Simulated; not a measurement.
This is a relaxation of cell and atoms with the program on MgSe built on the zincblende prototype; the level of theory is HSE06. The starting cell comes from a relaxation with r2SCAN.

Input (YAML):
```yaml
crystal:
  lattice:
    - [0.0, 2.9735414867, 2.9735414867]
    - [2.9735414867, 0.0, 2.9735414867]
    - [2.9735414867, 2.9735414867, 0.0]
  atoms:
    - { symbol: Mg, position: [0.0, 0.0, 0.0] }
    - { symbol: Se, position: [0.25, 0.25, 0.25] }
kpoints:
  mp_grid: { grid: [4, 4, 4] }
hamiltonian:
  xc: hse06
scf:
  occupations: { method: fermi_dirac, width: 0.02 }
relax:
  f_tol: 0.005
  cell: {}
```

Command: `dft run input.yaml --threads 2 --pin off --max-ram 2211MiB --backend cpu --events-out ev --progress --plain --runs-dir out`. It took 26 s on 2 threads of Intel(R) Xeon(R) Platinum 8375C CPU @ 2.90GHz (Ice Lake) (shared host), load about 0.5 per core; peak host memory 0.74 GiB.

Q: Predict the output.

A: Main lines of the log:
```
Pseudopotential: Mg, paw, valence charge 10, recommended cutoff 420 eV (normal)
Pseudopotential: Se, paw, valence charge 16, recommended cutoff 420 eV (normal)
Functional definition: HSE06
Crystal: 2 atoms, lattice volume = 52.584 Å³
Basis set: ecut = 420 eV, 965 PW (Γ)
Bands: 17, of which v1, the nominal top of the filled ones, is band 13 counted from 1 (12 counted from 0)
Symmetry: 24 space group operations
Space group: F-43m (ITA 216)
k-points: 8 of 64 (time reversal used)
Exchange kernel: α = 0.2500, screened, ω = 0.2079 Å⁻¹, Wigner–Seitz truncation, v(0) = 1033.0795 eV·Å³, q-mesh 4×4×4
relax step 1: F+E_penalty+E_count = -7397.37021760 eV  P = +0.260 GPa  Ω = 52.584 Å³
relax step 2: F+E_penalty+E_count = -7397.37042456 eV  P = +0.010 GPa  Ω = 52.850 Å³
relax step 3: F+E_penalty+E_count = -7397.37042896 eV  P = +0.011 GPa  Ω = 52.850 Å³  (SCF on a basis re-selected at this cell)
hybrid SCF converged: 3 outer / 12 inner (+0 warm-up)
Free energy (F): -7397.370429 eV
Fermi energy:    5.285599 eV
--- Stress (GPa, compression-positive) ---
        0.010826       0.000000       0.000000
        0.000000       0.010826       0.000000
        0.000000       0.000000       0.010826
  P = ⅓ Tr σ = 0.0108 GPa (0.108 kbar)
--- Relaxed structure (2 steps of the walk, 2 accepted, 1 SCFs on fresh bases) ---
  F+E_penalty+E_count = -7397.37042896 eV
  cell:  # Å, volume = 52.8503 Å³
    - [0.000000, 2.978556, 2.978556]
    - [2.978556, 0.000000, 2.978556]
    - [2.978556, 2.978556, 0.000000]
  atoms:
    - { symbol: Mg, position: [0.000000, 0.000000, 0.000000] }
    - { symbol: Se, position: [0.250000, 0.250000, 0.250000] }
```
Only the leading digits can be foreseen; the rest is this run's record.

The walk took 2 steps and changed the volume by +0.5 %. The last SCF, on a fresh basis, lies 0.1 meV an atom below the first. Final cell: space group F-43m (No. 216), cubic; a = 5.957 Å in the conventional setting, 26.43 Å³ an atom. Mg is surrounded by 4 Se at 2.58 Å; Se is surrounded by 4 Mg at 2.58 Å.

Values at 0 K without nuclear motion; spin polarisation is off, and the phase may be a hypothetical one.
